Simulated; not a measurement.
Structure search for Sn₃PN

Theory: DFT PBE, scalar-relativistic, plane waves, PAW. Settings: cutoff 420 eV, Γ-centred meshes spaced at most about 0.3 Å⁻¹, and about 0.25 Å⁻¹ or finer for metals (2π included), Gaussian smearing. No spin polarisation.

The zero of energy is the elements' standard structures at the same level (N₂ as a molecule); no fitted shifts are applied. The references include grey tin and black phosphorus.

These are static total energies at zero pressure. Larger cells and other orderings weren't all tried, so the list isn't exhaustive. The zero gap of Amm2, P4mm, Pm-3m at 22.0 Å³/atom, Pm-3m at 27.8 Å³/atom may come from the functional, which often closes small gaps. The reference form of P is held partly by dispersion forces, which this level lacks.

Invented guesses were relaxed alike, and ends that match in structure were merged. ΔE counts from the first row. Coordination counts N or P atoms around Sn (for each partner element, those within 1.25 times its shortest distance or 1.15 times the sum of covalent radii, where it is the nearest in units of that sum or under 1.3; the shortest distance is added where it exceeds 1.18 times the sum of covalent radii; a slash parts the counts of unlike sites). The ends were matched against large subsets of the Crystallography Open Database and the Materials Project, so a missing match doesn't prove that a structure is unreported.

| # | reached from | type and space group | atoms | Å³/atom | coordination | ΔE (meV/atom) | gap on mesh (eV) | in databases |
| --- | --- | --- | --- | --- | --- | --- | --- | --- |
| 1 | KNbO3 type (Amm2) | Amm2 (No. 38) | 5 | 21.8 | Sn 1/4 | 0 | 0.00 | no match |
| 2 | SrZrO3 type (P4mm) | P4mm (No. 99) | 5 | 26.0 | Sn 1/4 | 156 | 0.00 | no match |
| 3 | GaFe3N type (Pm-3m) | antiperovskite, Pm-3m (No. 221) | 5 | 22.0 | Sn 2 | 189 | 0.00 | no match |
| 4 | CeGa3Ni type (I-4m2) | I-4m2 (No. 119) | 5 | 22.4 | Sn 4/4 from 2.9 Å | 407 | 0.00 | no match |
| 5 | CsTlF3 type (Pm-3m) | antiperovskite, Pm-3m (No. 221) | 5 | 27.8 | Sn 2 | 1051 | 0.00 | no match |

The lowest: Space group Amm2 (No. 38), orthorhombic, a = 3.204 Å, b = 7.614 Å, c = 8.954 Å. Sn on a site of symmetry m has 2 N at 2.38 Å and 2 P at 2.90–3.05 Å; Sn on a site of symmetry mm2 has 1 N at 2.15 Å; around P lie 4 Sn at 2.90–3.05 Å and 2 P at 3.20 Å; around N lie 1 Sn at 2.15 Å and 4 Sn at 2.38 Å. Its energy over the elements is +0.42 eV/atom. The separate elements lie lower, so it is unstable against them. An observed structure of this formula, if there is one, may be missing.

```yaml
crystal:
  lattice:
    - [3.20379, 0.00000, 0.00000]
    - [0.00000, 3.80691, 4.47677]
    - [0.00000, -3.80691, 4.47677]
  atoms:
    - { symbol: Sn, position: [0.00000, 0.65477, 0.23308] }
    - { symbol: Sn, position: [0.00000, 0.23308, 0.65477] }
    - { symbol: Sn, position: [0.50000, 0.12332, 0.12332] }
    - { symbol: P, position: [0.00000, 0.73331, 0.73331] }
    - { symbol: N, position: [0.50000, 0.36352, 0.36352] }
```

The second: Space group P4mm (No. 99), tetragonal, a = 4.646 Å, c = 6.025 Å. Sn on a site of symmetry 4mm is surrounded by 1 P at 2.56 Å; around Sn on a site of symmetry 2mm lie 2 N at 2.34 Å and 2 P at 2.73 Å; P has 1 Sn at 2.56 Å and 4 Sn at 2.73 Å; N is surrounded by 4 Sn at 2.34 Å. Counting N or P atoms around Sn, the first and the second both have Sn 1/4. Cells relaxed within their symmetry can be saddle points.

Space group P4mm (No. 99). a = 4.646 Å, b = 4.646 Å, c = 6.025 Å, α = 90.00°, β = 90.00°, γ = 90.00°
| atom | site | symmetry | x | y | z |
| --- | --- | --- | --- | --- | --- |
| Sn | 1a | 4mm | 0.0000 | 0.0000 | 0.4621 |
| Sn | 2c | 2mm. | 0.5000 | 0.0000 | 0.8001 |
| P | 1a | 4mm | 0.0000 | 0.0000 | 0.0378 |
| N | 1b | 4mm | 0.5000 | 0.5000 | 0.8438 |

Some structure types and database cells were kept out of the candidates from the start, so a known form may be missing.
